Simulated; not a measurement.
# Ge, dhcp: geometry optimisation

Level of theory: DFT, RPBE, plane waves (420 eV) with PAW, scalar-relativistic. The PAW files were generated under PBE, with cores re-solved for the functional.

k-point mesh 12×12×4, Fermi-Dirac smearing 0.1 eV, no spin polarisation. Cell and atoms relax.

Starting structure:

```yaml
crystal:
  lattice:
    - [3.00765, 0.00000, 0.00000]
    - [-1.50383, 2.60470, 0.00000]
    - [0.00000, 0.00000, 9.82300]
  atoms:
    - { symbol: Ge, position: [0.00000, 0.00000, 0.00000] }
    - { symbol: Ge, position: [0.00000, 0.00000, 0.50000] }
    - { symbol: Ge, position: [0.33333, 0.66667, 0.25000] }
    - { symbol: Ge, position: [0.66667, 0.33333, 0.75000] }
```

What cell does the relaxation end in?

P6_3/mmc with a = 3.044 Å, c = 9.980 Å (c/a = 3.279); 20.02 Å³ per atom against 19.24 at the start (4.1 %).

How much energy does the relaxation gain?

5.9 meV per atom.

Cost: the RPBE relaxation behind this (4 atoms in its input) needed 17 s of wall time on 2 threads of Arm Neoverse V2. The host was shared, and the program was a development build.
